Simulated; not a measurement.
Input, command and steps of a relaxation.

```yaml
crystal:
  lattice:
    - [3.3244872113, 1.9193935863, 6.0510659649]
    - [-3.3244872113, 1.9193935863, 6.0510659649]
    - [0.0, -3.8387871728, 6.0510659649]
  atoms:
    - { symbol: Te, position: [0.05625, 0.44375, 0.75] }
    - { symbol: Te, position: [0.75, 0.05625, 0.44375] }
    - { symbol: Te, position: [0.44375, 0.75, 0.05625] }
    - { symbol: Te, position: [0.94375, 0.55625, 0.25] }
    - { symbol: Te, position: [0.25, 0.94375, 0.55625] }
    - { symbol: Te, position: [0.55625, 0.25, 0.94375] }
    - { symbol: O, position: [0.85218, 0.85218, 0.85218] }
    - { symbol: O, position: [0.64782, 0.64782, 0.64782] }
    - { symbol: O, position: [0.14782, 0.14782, 0.14782] }
    - { symbol: O, position: [0.35218, 0.35218, 0.35218] }
basis:
  ecutwfc: 420
kpoints:
  mp_grid: { grid: [3, 3, 3] }
hamiltonian:
  xc: pbe
scf:
  occupations: { method: gaussian, width: 0.1 }
  lower_state_search: "off"
output:
  forces: true
  stress: true
  eigenvalues: true
relax:
  adjacent_minimum: "off"
  f_tol: 0.04
  max_steps: 70
  cell: { stress_tol: 0.4 }
```

```bash
dft run input.yaml --threads 1 --pin off --max-ram 2560MiB --backend cpu --events-out ev --progress --plain --runs-dir out
```

These are results of DFT PBE, scalar-relativistic, plane waves, PAW, not measurements.

Of 16 frames 10 are shown, positions in Å and forces in eV/Å; the SCF threshold varies from step to step. Steps run on the plane waves of an earlier cell, with a Pulay correction in the pressure. The basis is chosen afresh for the last frame, the zero of the energies, and at times for earlier ones too; energy and pressure step there, also at an unchanged geometry. Here that happened at steps 10 (-22 meV/atom, 1.2 GPa), 14 (-5 meV/atom, 0.3 GPa); the frames before carry an error of that size. The end is built of layers, and without a dispersion correction their distances are poorly fixed.

```xyz
10
Lattice="3.3245 1.9194 6.0511 -3.3245 1.9194 6.0511 0.0000 -3.8388 6.0511" Properties=species:S:1:pos:R:3:forces:R:3 pbc="T T T" step=1 free_energy_over_end_meV_per_atom=369.39 pressure_GPa=-8.17
Te   -1.2882   -1.9194    7.5638    0.2640    0.0000    0.0000
Te    2.3064   -0.1560    7.5638   -0.1320    0.2286    0.0000
Te   -1.0181    2.0753    7.5638   -0.1320   -0.2286    0.0000
Te    1.2882    1.9194   10.5894   -0.2640    0.0000    0.0000
Te   -2.3064    0.1560   10.5894    0.1320   -0.2286    0.0000
Te    1.0181   -2.0753   10.5894    0.1320    0.2286    0.0000
O     0.0000    0.0000   15.4698    0.0000    0.0000    0.4348
O     0.0000    0.0000   11.7600    0.0000    0.0000   -0.4348
O     0.0000    0.0000    2.6834    0.0000    0.0000   -0.4348
O     0.0000    0.0000    6.3932    0.0000    0.0000    0.4348
10
Lattice="3.0038 1.7342 6.1168 -3.0038 1.7342 6.1168 0.0000 -3.4685 6.1168" Properties=species:S:1:pos:R:3:forces:R:3 pbc="T T T" step=3 free_energy_over_end_meV_per_atom=150.67 pressure_GPa=4.41
Te   -1.0946   -1.7342    7.6459    0.2726    0.0000    0.0000
Te    2.0492   -0.0808    7.6459   -0.1363    0.2360    0.0000
Te   -0.9546    1.8150    7.6459   -0.1363   -0.2360    0.0000
Te    1.0946    1.7342   10.7043   -0.2726    0.0000    0.0000
Te   -2.0492    0.0808   10.7043    0.1363   -0.2360    0.0000
Te    0.9546   -1.8150   10.7043    0.1363    0.2360    0.0000
O     0.0000    0.0000   15.7650    0.0000    0.0000    0.4286
O     0.0000    0.0000   11.7603    0.0000    0.0000   -0.4286
O     0.0000    0.0000    2.5852    0.0000    0.0000   -0.4286
O     0.0000    0.0000    6.5899    0.0000    0.0000    0.4286
10
Lattice="2.9511 1.7038 6.4171 -2.9511 1.7038 6.4171 0.0000 -3.4076 6.4171" Properties=species:S:1:pos:R:3:forces:R:3 pbc="T T T" step=4 free_energy_over_end_meV_per_atom=105.19 pressure_GPa=5.22
Te   -1.0517   -1.7038    8.0213   -0.0988    0.0000    0.0000
Te    2.0014   -0.0589    8.0213    0.0494   -0.0856    0.0000
Te   -0.9497    1.7627    8.0213    0.0494    0.0856    0.0000
Te    1.0517    1.7038   11.2299    0.0988    0.0000    0.0000
Te   -2.0014    0.0589   11.2299   -0.0494    0.0856    0.0000
Te    0.9497   -1.7627   11.2299   -0.0494   -0.0856    0.0000
O     0.0000    0.0000   16.6119    0.0000    0.0000   -0.1648
O     0.0000    0.0000   12.2649    0.0000    0.0000    0.1648
O     0.0000    0.0000    2.6393    0.0000    0.0000    0.1648
O     0.0000    0.0000    6.9863    0.0000    0.0000   -0.1648
10
Lattice="2.9298 1.6915 7.0093 -2.9298 1.6915 7.0093 0.0000 -3.3830 7.0093" Properties=species:S:1:pos:R:3:forces:R:3 pbc="T T T" step=6 free_energy_over_end_meV_per_atom=58.69 pressure_GPa=0.18
Te   -1.0880   -1.6915    8.7617   -0.0658    0.0000    0.0000
Te    2.0089   -0.0965    8.7617    0.0329   -0.0570    0.0000
Te   -0.9209    1.7880    8.7617    0.0329    0.0570    0.0000
Te    1.0880    1.6915   12.2663    0.0658    0.0000    0.0000
Te   -2.0089    0.0965   12.2663   -0.0329    0.0570    0.0000
Te    0.9209   -1.7880   12.2663   -0.0329   -0.0570    0.0000
O     0.0000    0.0000   18.1615    0.0000    0.0000   -0.2110
O     0.0000    0.0000   13.3805    0.0000    0.0000    0.2110
O     0.0000    0.0000    2.8665    0.0000    0.0000    0.2110
O     0.0000    0.0000    7.6475    0.0000    0.0000   -0.2110
10
Lattice="2.8561 1.6489 7.3107 -2.8561 1.6489 7.3107 0.0000 -3.2979 7.3107" Properties=species:S:1:pos:R:3:forces:R:3 pbc="T T T" step=8 free_energy_over_end_meV_per_atom=45.46 pressure_GPa=-0.40
Te   -1.0565   -1.6489    9.1384    0.0450    0.0000    0.0000
Te    1.9563   -0.0905    9.1384   -0.0225    0.0390    0.0000
Te   -0.8998    1.7394    9.1384   -0.0225   -0.0390    0.0000
Te    1.0565    1.6489   12.7938   -0.0450    0.0000    0.0000
Te   -1.9563    0.0905   12.7938    0.0225   -0.0390    0.0000
Te    0.8998   -1.7394   12.7938    0.0225    0.0390    0.0000
O     0.0000    0.0000   18.8567    0.0000    0.0000    0.0038
O     0.0000    0.0000   14.0416    0.0000    0.0000   -0.0038
O     0.0000    0.0000    3.0755    0.0000    0.0000   -0.0038
O     0.0000    0.0000    7.8906    0.0000    0.0000    0.0038
10
Lattice="2.8579 1.6500 7.2550 -2.8579 1.6500 7.2550 0.0000 -3.3000 7.2550" Properties=species:S:1:pos:R:3:forces:R:3 pbc="T T T" step=9 free_energy_over_end_meV_per_atom=44.94 pressure_GPa=0.02
Te   -1.0414   -1.6500    9.0688   -0.0159    0.0000    0.0000
Te    1.9496   -0.0769    9.0688    0.0080   -0.0138    0.0000
Te   -0.9082    1.7269    9.0688    0.0080    0.0138    0.0000
Te    1.0414    1.6500   12.6963    0.0159    0.0000    0.0000
Te   -1.9496    0.0769   12.6963   -0.0080    0.0138    0.0000
Te    0.9082   -1.7269   12.6963   -0.0080   -0.0138    0.0000
O     0.0000    0.0000   18.7048    0.0000    0.0000   -0.0121
O     0.0000    0.0000   13.9429    0.0000    0.0000    0.0121
O     0.0000    0.0000    3.0603    0.0000    0.0000    0.0121
O     0.0000    0.0000    7.8222    0.0000    0.0000   -0.0121
10
Lattice="2.8275 1.6325 7.5232 -2.8275 1.6325 7.5232 0.0000 -3.2649 7.5232" Properties=species:S:1:pos:R:3:forces:R:3 pbc="T T T" step=11 free_energy_over_end_meV_per_atom=13.64 pressure_GPa=1.15
Te   -0.9707   -1.6325    9.4041   -0.1620    0.0000    0.0000
Te    1.8991   -0.0244    9.4041    0.0810   -0.1403    0.0000
Te   -0.9284    1.6569    9.4041    0.0810    0.1403    0.0000
Te    0.9707    1.6325   13.1657    0.1620    0.0000    0.0000
Te   -1.8991    0.0244   13.1657   -0.0810    0.1403    0.0000
Te    0.9284   -1.6569   13.1657   -0.0810   -0.1403    0.0000
O     0.0000    0.0000   19.3946    0.0000    0.0000    0.0311
O     0.0000    0.0000   14.4600    0.0000    0.0000   -0.0311
O     0.0000    0.0000    3.1751    0.0000    0.0000   -0.0311
O     0.0000    0.0000    8.1097    0.0000    0.0000    0.0311
10
Lattice="2.8258 1.6314 7.8498 -2.8258 1.6314 7.8498 0.0000 -3.2629 7.8498" Properties=species:S:1:pos:R:3:forces:R:3 pbc="T T T" step=13 free_energy_over_end_meV_per_atom=6.16 pressure_GPa=-0.05
Te   -1.0251   -1.6314    9.8122    0.0100    0.0000    0.0000
Te    1.9254   -0.0720    9.8122   -0.0050    0.0087    0.0000
Te   -0.9003    1.7035    9.8122   -0.0050   -0.0087    0.0000
Te    1.0251    1.6314   13.7371   -0.0100    0.0000    0.0000
Te   -1.9254    0.0720   13.7371    0.0050   -0.0087    0.0000
Te    0.9003   -1.7035   13.7371    0.0050    0.0087    0.0000
O     0.0000    0.0000   20.3094    0.0000    0.0000    0.0387
O     0.0000    0.0000   15.0147    0.0000    0.0000   -0.0387
O     0.0000    0.0000    3.2400    0.0000    0.0000   -0.0387
O     0.0000    0.0000    8.5347    0.0000    0.0000    0.0387
10
Lattice="2.8258 1.6314 7.8498 -2.8258 1.6314 7.8498 0.0000 -3.2629 7.8498" Properties=species:S:1:pos:R:3:forces:R:3 pbc="T T T" step=14 free_energy_over_end_meV_per_atom=1.34 pressure_GPa=0.24
Te   -1.0251   -1.6314    9.8122    0.0084    0.0000    0.0000
Te    1.9254   -0.0720    9.8122   -0.0042    0.0073    0.0000
Te   -0.9003    1.7035    9.8122   -0.0042   -0.0073    0.0000
Te    1.0251    1.6314   13.7371   -0.0084    0.0000    0.0000
Te   -1.9254    0.0720   13.7371    0.0042   -0.0073    0.0000
Te    0.9003   -1.7035   13.7371    0.0042    0.0073    0.0000
O     0.0000    0.0000   20.3094    0.0000    0.0000    0.0395
O     0.0000    0.0000   15.0147    0.0000    0.0000   -0.0395
O     0.0000    0.0000    3.2400    0.0000    0.0000   -0.0395
O     0.0000    0.0000    8.5347    0.0000    0.0000    0.0395
10
Lattice="2.8248 1.6309 7.9991 -2.8248 1.6309 7.9991 0.0000 -3.2617 7.9991" Properties=species:S:1:pos:R:3:forces:R:3 pbc="T T T" step=16 free_energy_over_end_meV_per_atom=0.00 pressure_GPa=0.10
Te   -1.0221   -1.6309    9.9988   -0.0054    0.0000    0.0000
Te    1.9234   -0.0697    9.9988    0.0027   -0.0047    0.0000
Te   -0.9013    1.7006    9.9988    0.0027    0.0047    0.0000
Te    1.0221    1.6309   13.9983    0.0054    0.0000    0.0000
Te   -1.9234    0.0697   13.9983   -0.0027    0.0047    0.0000
Te    0.9013   -1.7006   13.9983   -0.0027   -0.0047    0.0000
O     0.0000    0.0000   20.7262    0.0000    0.0000    0.0097
O     0.0000    0.0000   15.2695    0.0000    0.0000   -0.0097
O     0.0000    0.0000    3.2710    0.0000    0.0000   -0.0097
O     0.0000    0.0000    8.7276    0.0000    0.0000    0.0097
```

The start puts this composition into another compound's structure type, which needn't suit it. At the end the space group is R-3c (tolerance 0.05 Å).

The run took 71 s on 1 thread of INTEL(R) XEON(R) PLATINUM 8581C CPU @ 2.30GHz (Emerald Rapids) (shared host), peak memory 0.6 GiB.

The k mesh is coarse.